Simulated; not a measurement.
O started on a Mg site in rocksalt MgO, 64 atoms, charge −1

All numbers come from an electronic-structure code (PAW, plane waves, no spin–orbit coupling) at the single k point (¼, ¼, ¼) without its symmetry partners. The atoms were relaxed with PBEsol in a fixed cell; other functionals are single points on those atoms unless said otherwise. The valence top and gap of the host come from its small cell on a dense mesh, with the band extrema sought between the mesh points, lined up by the mean potential, PBEsol gap 4.62 eV, HSE06 gap 6.46 eV. The charge correction uses an assumed dielectric constant of 9.8.

Cell: a = 8.429 Å, b = 8.429 Å, c = 8.429 Å, α = 90.00°, β = 90.00°, γ = 90.00°.

Nearest atoms after relaxation, from the placed atom (for vacancies from the middle of the vacant sites): O at 2.24 Å, O at 2.24 Å, O at 2.25 Å, O at 2.25 Å, O at 2.25 Å, O at 2.25 Å, Mg at 2.93 Å, Mg at 2.93 Å.

Chemical potentials μ are those of reference phases of the elements at zero temperature by the same functional (the usual solids, diamond for C, grey Sn, and the molecules H2, N2, O2, F2, Cl2, Br2 and S8).

```tsv
functional	E(defect) − E(host) − Σ nμ + q·E_VBM (eV)	monopole (eV)	alignment (eV)	formation energy at E_F = VBM (eV)	moment (μB)	wall time, shared host
PBEsol	11.09	0.25	0.08	11.42	1.0 (absolute 2.5)	3.6 s on NVIDIA GB200 (relaxation)
```

Estimate the formation energy and moment that HSE06 gives on these atoms.

13.38 eV at E_F = VBM (13.07 eV before the monopole term 0.25 eV and the alignment 0.06 eV), moment 1.0 (absolute 2.6) μB.

How does the monopole term follow by hand for this cubic cell?

q²·α·e²/(4πε₀)/(2εL) with the Madelung constant α = 2.837 and e²/4πε₀ = 14.40 eV·Å: 1 × 2.837 × 14.40 / (2 × 9.8 × 8.429) = 0.25 eV.

HSE06 one-electron levels near the gap (the ten most localised at most), from the host's valence top, not corrected for the charge's images:

| level (eV) | spin | filling | atoms sharing it | element of the atom with most weight |
| --- | --- | --- | --- | --- |
| -0.25 | down | 1.00 | 31.9 | spread |
| -0.21 | down | 1.00 | 33.4 | spread |
| -0.20 | up | 1.00 | 11.4 | O |
| -0.08 | up | 1.00 | 13.9 | O |
| -0.04 | up | 1.00 | 12.0 | O |
| -0.03 | down | 1.00 | 6.1 | O |
| -0.02 | down | 1.00 | 11.8 | O |
| 2.78 | up | 0.00 | 2.8 | O |
| 3.46 | down | 0.00 | 2.5 | O |
| 3.46 | down | 0.00 | 2.5 | O |

All elements are taken at their own reference at once; growth conditions shift these energies, within the limits that competing phases set.

One k point and a cell of this size can leave errors of several tenths of an eV in such numbers.
